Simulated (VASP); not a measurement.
# Si8H3 in VASP: further runs

Aim: see how the results for Si8H3 move with the level of theory and the settings. Levels: PBE+D3(BJ), optB86b-vdW, rev-vdW-DF2. Tasks: single point.

Program: VASP 6.6.1. These are calculated values, not measurements. Logs are shortened: lines on timing, memory, paths and dates and some standing lists are left out, and cuts for length are marked.

**1. Starting point**

The cell holds a slab with vacuum, 66 atoms: a = 10.862 Å, b = 10.862 Å, c = 23.428 Å, α = 90.00°, β = 90.00°, γ = 90.00°.

The cell was built by a generator and needn't be a form met in nature.

**2. Single point, PBE+D3(BJ)**

Input file INCAR:

```
  PREC = Accurate
  ENCUT = 400
  EDIFF = 1E-7
  ISMEAR = 0
  SIGMA = 0.03
  LREAL = Auto
  LASPH = True
  NELM = 80
  ALGO = Fast
  ISIF = 2
  LWAVE = False
  LCHARG = False
  GGA = PE
  IVDW = 12
  ISYM = 0
```

Input file KPOINTS:

```
regular mesh
0
Gamma
  1 1 1
```

Input file POSCAR:

```
Si8H3
1.0
    7.6805938572      7.6805938572      0.0000000000
   -7.6805938572      7.6805938572      0.0000000000
    0.0000000000      0.0000000000     23.4276500000
Si H
48 18
Direct
    0.6964000000      0.3001000000      0.4068000000
    0.8183000000      0.6799000000      0.4103000000
    0.0608000000      0.9438000000      0.4085000000
    0.3059000000      0.1937000000      0.4308000000
    0.9661000000      0.5366000000      0.4398000000
    0.2119000000      0.7894000000      0.4253000000
    0.4609000000      0.0328000000      0.4451000000
    0.5494000000      0.4474000000      0.4224000000
    0.8796000000      0.3894000000      0.3766000000
    0.8772000000      0.8718000000      0.3743000000
    0.1371000000      0.1269000000      0.3751000000
    0.3779000000      0.3646000000      0.3773000000
    0.1141000000      0.6255000000      0.3776000000
    0.3752000000      0.8901000000      0.3786000000
    0.6049000000      0.1173000000      0.3791000000
    0.6258000000      0.6186000000      0.3758000000
    0.0009000000      0.2519000000      0.3226000000
    0.0058000000      0.7478000000      0.3123000000
    0.2524000000      0.9972000000      0.3133000000
    0.4993000000      0.2491000000      0.3148000000
    0.2492000000      0.4986000000      0.3247000000
    0.4980000000      0.7540000000      0.3239000000
    0.7444000000      0.0022000000      0.3226000000
    0.7513000000      0.4991000000      0.3132000000
    0.8733000000      0.1262000000      0.2644000000
    0.8767000000      0.6252000000      0.2570000000
    0.1259000000      0.8767000000      0.2566000000
    0.3756000000      0.1243000000      0.2572000000
    0.1266000000      0.3751000000      0.2633000000
    0.3742000000      0.6254000000      0.2652000000
    0.6250000000      0.8736000000      0.2632000000
    0.6223000000      0.3752000000      0.2583000000
    0.7503000000      0.2496000000      0.2030000000
    0.7489000000      0.7513000000      0.2023000000
    0.9969000000      0.0031000000      0.2028000000
    0.2490000000      0.2512000000      0.2024000000
    0.0029000000      0.4978000000      0.2022000000
    0.2522000000      0.7479000000      0.2027000000
    0.5019000000      0.9974000000      0.2021000000
    0.4969000000      0.5027000000      0.2031000000
    0.8750000000      0.3750000000      0.1455000000
    0.8750000000      0.8750000000      0.1455000000
    0.1250000000      0.1250000000      0.1455000000
    0.3750000000      0.3750000000      0.1455000000
    0.1250000000      0.6250000000      0.1455000000
    0.3750000000      0.8750000000      0.1455000000
    0.6250000000      0.1250000000      0.1455000000
    0.6250000000      0.6250000000      0.1455000000
    0.9516000000      0.2984000000      0.1067000000
    0.7984000000      0.4516000000      0.1067000000
    0.9516000000      0.7984000000      0.1067000000
    0.7984000000      0.9516000000      0.1067000000
    0.2016000000      0.0484000000      0.1067000000
    0.0484000000      0.2016000000      0.1067000000
    0.4516000000      0.2984000000      0.1067000000
    0.2984000000      0.4516000000      0.1067000000
    0.2016000000      0.5484000000      0.1067000000
    0.0484000000      0.7016000000      0.1067000000
    0.4516000000      0.7984000000      0.1067000000
    0.2984000000      0.9516000000      0.1067000000
    0.7016000000      0.0484000000      0.1067000000
    0.5484000000      0.2016000000      0.1067000000
    0.7016000000      0.5484000000      0.1067000000
    0.5484000000      0.7016000000      0.1067000000
    0.2297000000      0.7703000000      0.4882000000
    0.2554000000      0.2368000000      0.4872000000
```

Potentials or basis: VASP PAW PBE potentials, release 64 (Si, H).

Launch:

```
> cat potpaw_PBE.64/Si/POTCAR potpaw_PBE.64/H/POTCAR > POTCAR
> mpirun -np 8 vasp_gam > vasp.out
```

OUTCAR:

```text
PREC = Accurate
   ENCUT = 400
   EDIFF = 1E-7
   ISMEAR = 0
   LREAL = Auto
   LASPH = True
   NELM = 80
   ISIF = 2
   GGA = PE
   IVDW = 12
   ISYM = 0
 IVDW          = 12

 ion  position               nearest neighbor table
   1  0.696  0.300  0.407-   8 2.29  15 2.31   9 2.32  20 3.09  24 3.14
   2  0.818  0.680  0.410-  10 2.34  16 2.34   5 2.34  24 3.09
   3  0.061  0.944  0.408-  10 2.29  11 2.29   6 2.38  19 3.11
   4  0.306  0.194  0.431-  66 1.51  11 2.36  12 2.37   7 2.45
   5  0.966  0.537  0.440-   2 2.34   9 2.37  13 2.37
   6  0.212  0.789  0.425-  65 1.50  14 2.35  13 2.36   3 2.38
   7  0.461  0.033  0.445-  15 2.38  14 2.39   4 2.45
   8  0.549  0.447  0.422-   1 2.29  16 2.31  12 2.32
   9  0.880  0.389  0.377-   1 2.32  17 2.36  24 2.36   5 2.37
  10  0.877  0.872  0.374-   3 2.29   2 2.34  23 2.36  18 2.42
  11  0.137  0.127  0.375-   3 2.29  17 2.35   4 2.36  19 2.38
  12  0.378  0.365  0.377-   8 2.32  20 2.34  21 2.36   4 2.37
  13  0.114  0.626  0.378-  18 2.34   6 2.36  21 2.36   5 2.37
  14  0.375  0.890  0.379-  19 2.34   6 2.35  22 2.37   7 2.39
  15  0.605  0.117  0.379-   1 2.31  23 2.37  20 2.37   7 2.38
  16  0.626  0.619  0.376-   8 2.31   2 2.34  22 2.36  24 2.39
  17  0.001  0.252  0.323-  11 2.35   9 2.36  29 2.36  25 2.38
  18  0.006  0.748  0.312-  27 2.32  26 2.33  13 2.34  10 2.42
  19  0.252  0.997  0.313-  27 2.32  28 2.33  14 2.34  11 2.38   3 3.11
  20  0.499  0.249  0.315-  32 2.33  12 2.34  28 2.34  15 2.37   1 3.09
  21  0.249  0.499  0.325-  13 2.36  12 2.36  29 2.38  30 2.38
  22  0.498  0.754  0.324-  16 2.36  14 2.37  31 2.37  30 2.38
  23  0.744  0.002  0.323-  10 2.36  31 2.36  15 2.37  25 2.37
  24  0.751  0.499  0.313-  32 2.33  26 2.34   9 2.36  16 2.39   2 3.09   1 3.14
  25  0.873  0.126  0.264-  23 2.37  17 2.38  33 2.38  35 2.38
  26  0.877  0.625  0.257-  18 2.33  37 2.33  34 2.33  24 2.34
  27  0.126  0.877  0.257-  18 2.32  19 2.32  38 2.33  35 2.33
  28  0.376  0.124  0.257-  19 2.33  36 2.33  39 2.33  20 2.34
  29  0.127  0.375  0.263-  17 2.36  36 2.37  37 2.37  21 2.38
  30  0.374  0.625  0.265-  22 2.38  40 2.38  38 2.38  21 2.38
[... 16 lines left out ...]
  47  0.625  0.125  0.145-  61 1.49  62 1.49  39 2.34  33 2.34
  48  0.625  0.625  0.145-  63 1.49  64 1.49  34 2.34  40 2.35
  49  0.952  0.298  0.107-  41 1.49
  50  0.798  0.452  0.107-  41 1.49
  51  0.952  0.798  0.107-  42 1.49
  52  0.798  0.952  0.107-  42 1.49
  53  0.202  0.048  0.107-  43 1.49
  54  0.048  0.202  0.107-  43 1.49
[... 10 lines left out ...]
  65  0.230  0.770  0.488-   6 1.50
  66  0.255  0.237  0.487-   4 1.51

IMPORTANT INFORMATION: All symmetrisations will be switched off!
NOSYMM: (Re-)initialisation of all symmetry stuff for point group C_1.

----------------------------------------------------------------------------------------

                                     Primitive cell

  volume of cell :    2764.0655

  direct lattice vectors                    reciprocal lattice vectors
     7.680593857  7.680593857  0.000000000     0.065099133  0.065099133  0.000000000
    -7.680593857  7.680593857  0.000000000    -0.065099133  0.065099133  0.000000000
     0.000000000  0.000000000 23.427650000     0.000000000  0.000000000  0.042684606

  length of vectors
    10.862000000 10.862000000 23.427650000     0.092064077  0.092064077  0.042684606

  position of ions in fractional coordinates (direct lattice)
     0.696400000  0.300100000  0.406800000
     0.818300000  0.679900000  0.410300000
     0.060800000  0.943800000  0.408500000
     0.305900000  0.193700000  0.430800000
     0.966100000  0.536600000  0.439800000
     0.211900000  0.789400000  0.425300000
[... 58 lines left out ...]
     0.229700000  0.770300000  0.488200000
     0.255400000  0.236800000  0.487200000

  ion indices of the primitive-cell ions
   primitive index   ion index
                 1           1
                 2           2
                 3           3
                 4           4
                 5           5
                 6           6
[... 58 lines left out ...]
                65          65
                66          66

----------------------------------------------------------------------------------------

 KPOINTS: regular mesh

Automatic generation of k-mesh.
 Grid dimensions read from file:
 generate k-points for:    1    1    1

 Generating k-lattice:

  Cartesian coordinates                     Fractional coordinates (reciprocal lattice)
     0.065099133  0.065099133  0.000000000     1.000000000  0.000000000  0.000000000
    -0.065099133  0.065099133  0.000000000     0.000000000  1.000000000  0.000000000
     0.000000000  0.000000000  0.042684606     0.000000000  0.000000000  1.000000000

  Length of vectors
     0.092064077  0.092064077  0.042684606

  Shift w.r.t. Gamma in fractional coordinates (k-lattice)
     0.000000000  0.000000000  0.000000000

 Subroutine IBZKPT returns following result:
 ===========================================

 Found      1 irreducible k-points:

 Following reciprocal coordinates:
            Coordinates               Weight
  0.000000  0.000000  0.000000      1.000000
   k-points           NKPTS =      1   k-points in BZ     NKDIM =      1   number of bands    NBANDS=    144
   number of dos      NEDOS =    301   number of ions     NIONS =     66
   total plane-waves  NPLWV = 829440
   dimension x,y,z NGX =    72 NGY =   72 NGZ =  160
   dimension x,y,z NGXF=   144 NGYF=  144 NGZF=  320
   ions per type =              48  18
   NGX,Y,Z   is equivalent  to a cutoff of  11.02, 11.02, 11.35 a.u.
   NGXF,Y,Z  is equivalent  to a cutoff of  22.04, 22.04, 22.71 a.u.
 SYSTEM =  unknown system
   PREC   = accura    normal or accurate (medium, high low for compatibility)
   ISTART =      0    job   : 0-new  1-cont  2-samecut
   ICHARG =      2    charge: 1-file 2-atom 10-const
   ISPIN  =      1    spin polarized calculation?
   LNONCOLLINEAR =      F non collinear calculations
   LSORBIT =      F    spin-orbit coupling
   LASPH  =      T    aspherical Exc in radial PAW
   ENCUT  =  400.0 eV  29.40 Ry    5.42 a.u.  17.71 17.71 38.20*2*pi/ulx,y,z
   NELM   =     80;   NELMIN=  2; NELMDL= -5     # of ELM steps
   EDIFF  = 0.1E-06   stopping-criterion for ELM
   LREAL  =      T    real-space projection
   EDIFFG = 0.1E-05   stopping-criterion for IOM
   NSW    =      0    number of steps for IOM
   IBRION =     -1    ionic relax: 0-MD 1-quasi-New 2-CG
   NFREE  =      0    steps in history (QN), initial steepest desc. (CG)
   ISIF   =      2    stress and relaxation
   ISYM   =      0    0-nonsym 1-usesym 2-fastsym
   POTIM  = 0.5000    time-step for ionic-motion
   TEBEG  =    0.0;   TEEND  =   0.0 temperature during run
   PSTRESS=    0.0 pullay stress
   NELECT =     210.0000    total number of electrons
   NUPDOWN=      -1.0000    fix difference up-down
   EMIN   =  10.00;   EMAX   =-10.00  energy-range for DOS
   EFERMI =   0.00;   METHOD = LEGACY
   ISMEAR =     0;   SIGMA  =   0.03  broadening in eV -4-tet -1-fermi 0-gaus
   EFERMI_NEDOS =   21; number of points for ismear=-14 and -15
   IALGO  =     68    algorithm
   IMIX   =      4    mixing-type and parameters
     AMIX     =   0.40;   BMIX     =  1.00
     AMIX_MAG =   1.60;   BMIX_MAG =  1.00
  volume/ion in A,a.u.               =      41.88       282.62
  Fermi-wavevector in a.u.,A,eV,Ry     =   0.693370  1.310280  6.541167  0.480762
  Thomas-Fermi vector in A             =   1.775565
   LORBIT       =      0    0 simple, 1 ext, 2 COOP (PROOUT), +10 PAW based schemes
   GGA     = PE    functional components
   LHFCALC =     F    Hartree Fock is set to
   AEXX    =    0.0000 exact exchange contribution
   IVDW    =    12    specifies the selected vdW correction
   LEPSILON=     F    determine dielectric tensor
   LRPA    =     F    only Hartree local field effects (RPA)
 non-spin polarized calculation
 RMM-DIIS sequential band-by-band and
 Gauss-broadening in eV      SIGMA  =   0.03
  energy-cutoff  :      400.00
  volume of cell :     2764.07
 maximum number of plane-waves:     25105
 NGX is ok and might be reduce to    70
   NGX = 35   NGY = 35   NGZ = 77

 number of electron     209.9999964 magnetization

 Free energy of the ion-electron system (eV)
  ---------------------------------------------------
  ext. energy  EPLUGINS =         0.00000000
  ---------------------------------------------------
  free energy    TOTEN  =      -307.91321693 eV

  energy without entropy =     -307.91321693  energy(sigma->0) =     -307.91321693

 E-fermi :  -0.9366     XC(G=0):  -4.1077

 val. band max:       -1.0897547245   @ k =   0.0000   0.0000   0.0000
 cond. band min:      -0.5849736977   @ k =   0.0000   0.0000   0.0000
 fundamental gap:      0.5047810268
 Fermi energy:        -0.9365516109

 k-point     1 :       0.0000    0.0000    0.0000
  band No.  band energies     occupation
      1     -12.7304      2.00000
      2     -11.9208      2.00000
      3     -11.8837      2.00000
      4     -11.7321      2.00000
      5     -11.4510      2.00000
      6     -11.4153      2.00000
[... 109 lines left out ...]
    116       0.9638      0.00000
    117       0.9864      0.00000
 [bands above 117 left out]

------------------------ aborting loop because EDIFF is reached ----------------------------------------

 Edisp (eV)  -12.59501

 E8    (eV) :    -5.2565

  FORCE on cell =-STRESS in cart. coord.  units (eV):
  Direction    XX          YY          ZZ          XY          YZ          ZX
  --------------------------------------------------------------------------------------
  -------------------------------------------------------------------------------------
  Total      17.75081     8.38980    -2.07120    -0.03162     0.00910     0.08533
  in kB      10.28917     4.86310    -1.20056    -0.01833     0.00527     0.04946
  external pressure =        4.65 kB  Pullay stress =        0.00 kB

 VOLUME and BASIS-vectors are now :
 -----------------------------------------------------------------------------
  energy-cutoff  :      400.00
  volume of cell :     2764.07
      direct lattice vectors                 reciprocal lattice vectors
     7.680593857  7.680593857  0.000000000     0.065099133  0.065099133  0.000000000
    -7.680593857  7.680593857  0.000000000    -0.065099133  0.065099133  0.000000000
     0.000000000  0.000000000 23.427650000     0.000000000  0.000000000  0.042684606

 POSITION                                       TOTAL-FORCE (eV/Angst)
 -----------------------------------------------------------------------------------
      3.04382      7.65371      9.53037        -0.015030     -0.001925      0.005047
      1.06299     11.50707      9.61236        -0.013231      0.010972     -0.011879
     -6.78196      7.71592      9.57020         0.001916     -0.009078      0.006452
      0.86176      3.83722     10.09263        -0.004618      0.003205     -0.000939
      3.29882     11.54163     10.30348        -0.003414     -0.009021      0.016486
     -4.43554      7.69058      9.96378         0.008592     -0.003888      0.000806
[... 58 lines left out ...]
     -4.15213      7.68059     11.43738        -0.000175     -0.002243     -0.003769
      0.14286      3.78039     11.41395         0.011051      0.001815     -0.006190
 -----------------------------------------------------------------------------------
    total drift:                               -0.003795      0.001638     -0.029081

  FREE ENERGIE OF THE ION-ELECTRON SYSTEM (eV)
  ---------------------------------------------------
  free  energy   TOTEN  =      -320.5082258943 eV

  energy  without entropy=     -320.5082258943  energy(sigma->0) =     -320.50822589
```

Run time: 54 s. Hardware: 8 MPI ranks of AMD EPYC 9R45 (Zen 5), shared host; peak memory 0.42 GiB.

Results:

```
Free energy                : -320.5082 eV
Largest force              : 0.345 eV/Å
Band gap on the k mesh     : 0.50 eV, direct
Dispersion energy per atom : -0.191 eV
```

Forces in eV/Å, atoms in the order of the input:
```
Si  -0.015 -0.002  0.005
Si  -0.013  0.011 -0.012
Si   0.002 -0.009  0.006
Si  -0.005  0.003 -0.001
Si  -0.003 -0.009  0.016
Si   0.009 -0.004  0.001
Si  -0.001  0.004 -0.028
Si   0.024  0.010 -0.014
Si   0.000 -0.015  0.009
Si   0.013 -0.020 -0.015
Si   0.012  0.003 -0.023
Si  -0.008 -0.010  0.016
Si   0.001  0.031 -0.019
Si   0.001 -0.009 -0.001
Si   0.005  0.020 -0.001
Si   0.014  0.003 -0.004
Si   0.006  0.007  0.000
Si  -0.010 -0.009  0.012
Si  -0.012  0.016  0.010
Si   0.006 -0.014 -0.017
Si  -0.007 -0.007  0.002
Si  -0.008 -0.002  0.016
Si  -0.002 -0.001  0.017
Si  -0.011  0.012 -0.019
Si   0.004  0.001 -0.005
Si  -0.003 -0.005  0.017
Si  -0.008 -0.005  0.012
Si   0.000 -0.003  0.014
Si  -0.001 -0.001 -0.001
Si   0.011  0.006 -0.001
Si  -0.006  0.000 -0.024
Si  -0.006  0.002  0.013
Si   0.003  0.000 -0.004
Si  -0.001 -0.006  0.007
Si  -0.004  0.000  0.007
Si   0.001  0.005 -0.005
Si   0.003  0.003 -0.011
Si  -0.008 -0.005 -0.015
Si   0.004 -0.007  0.017
Si  -0.001  0.009  0.012
Si   0.220 -0.013 -0.029
Si  -0.268  0.015 -0.071
Si  -0.289  0.012 -0.050
Si  -0.255  0.022 -0.059
Si   0.283  0.054 -0.123
Si   0.311 -0.050 -0.142
Si   0.234  0.010 -0.053
Si  -0.231 -0.054 -0.017
H   -0.265 -0.025  0.006
H    0.251  0.010  0.070
H   -0.247  0.026  0.083
H    0.258 -0.002 -0.001
H   -0.249 -0.032  0.082
H    0.269  0.006 -0.007
H   -0.250  0.030  0.072
H    0.291 -0.018  0.000
H   -0.293  0.026 -0.011
H    0.253  0.004  0.070
H   -0.289 -0.020 -0.022
H    0.254 -0.008  0.071
H   -0.260  0.021 -0.008
H    0.251 -0.008  0.070
H   -0.248 -0.026  0.077
H    0.276  0.019  0.013
H    0.000 -0.002 -0.004
H    0.011  0.002 -0.006
```

**3. Single point, optB86b-vdW**

Changes to INCAR since step 2:

```diff
@@ -12,4 +12,7 @@
   LCHARG = False
-  GGA = PE
-  IVDW = 12
+  GGA = MK
+  LUSE_VDW = True
+  AGGAC = 0.0
+  PARAM1 = 0.1234
+  PARAM2 = 1.0
   ISYM = 0
```

KPOINTS is that of step 2.

POSCAR is that of step 2.

Potentials or basis: VASP PAW PBE potentials, release 64 (Si, H).

Launch:

```
> cat potpaw_PBE.64/Si/POTCAR potpaw_PBE.64/H/POTCAR > POTCAR
> mpirun -np 8 vasp_gam > vasp.out
```

It took 4.2 min on 8 MPI ranks of AMD EPYC 9R45 (Zen 5), shared host; peak memory 0.83 GiB.

The run converged. Its results:

* Free energy: -250.1200 eV
* Largest force: 0.377 eV/Å
* Band gap on the k mesh: 0.50 eV, direct

Forces on the atoms (eV/Å):
```
Si  -0.059 -0.008 -0.017
Si   0.047  0.002 -0.057
Si   0.046 -0.001  0.022
Si  -0.009  0.003  0.038
Si  -0.018 -0.011  0.119
Si  -0.021 -0.003  0.023
Si   0.042  0.002  0.093
Si   0.035  0.008  0.097
Si  -0.015 -0.042  0.065
Si   0.020 -0.041  0.055
Si  -0.002 -0.024  0.023
Si  -0.024  0.000  0.061
Si   0.000  0.025  0.028
Si   0.018 -0.014  0.034
Si   0.018  0.058  0.038
Si   0.019  0.041  0.060
Si   0.006  0.000  0.009
Si  -0.053 -0.020  0.090
Si  -0.037 -0.017  0.052
Si   0.037  0.021  0.033
Si  -0.005 -0.006  0.007
Si  -0.008 -0.002  0.025
Si  -0.004  0.004  0.029
Si  -0.014  0.034  0.077
Si   0.003  0.002 -0.010
Si  -0.010 -0.011 -0.007
Si  -0.009 -0.003 -0.009
Si  -0.002  0.002 -0.015
Si   0.002  0.003 -0.011
Si   0.007  0.004 -0.005
Si  -0.004 -0.003 -0.035
Si  -0.001  0.000 -0.007
Si   0.013  0.000 -0.027
Si  -0.009 -0.005 -0.018
Si  -0.015  0.000 -0.016
Si  -0.006  0.004 -0.029
Si   0.012  0.002 -0.032
Si   0.004 -0.005 -0.037
Si   0.012 -0.007 -0.002
Si  -0.012  0.009 -0.011
Si   0.223 -0.014 -0.086
Si  -0.273  0.015 -0.128
Si  -0.295  0.013 -0.108
Si  -0.259  0.021 -0.115
Si   0.286  0.055 -0.180
Si   0.315 -0.051 -0.200
Si   0.237  0.010 -0.110
Si  -0.234 -0.053 -0.073
H   -0.309 -0.026 -0.019
H    0.294  0.010  0.045
H   -0.290  0.026  0.058
H    0.303 -0.001 -0.026
H   -0.292 -0.032  0.057
H    0.314  0.006 -0.032
H   -0.293  0.031  0.047
H    0.335 -0.017 -0.025
H   -0.338  0.026 -0.036
H    0.296  0.004  0.045
H   -0.334 -0.021 -0.048
H    0.296 -0.009  0.046
H   -0.305  0.022 -0.033
H    0.294 -0.008  0.045
H   -0.291 -0.027  0.052
H    0.320  0.019 -0.012
H    0.016 -0.003  0.058
H   -0.021  0.000  0.049
```

Levels at points of the mesh, in eV from the valence-band top:
```tsv
k point	band 101	band 102	band 103	band 104	band 105	band 106	band 107	band 108	band 109	band 110
(0.00, 0.00, 0.00)	-0.65	-0.48	-0.40	-0.09	0.00	0.50	0.62	1.09	1.15	1.16
```

Caveat: the PAW data sets were made with another functional, which shifts forces and pressure a little.

(Part 1 of 2 ends here.)
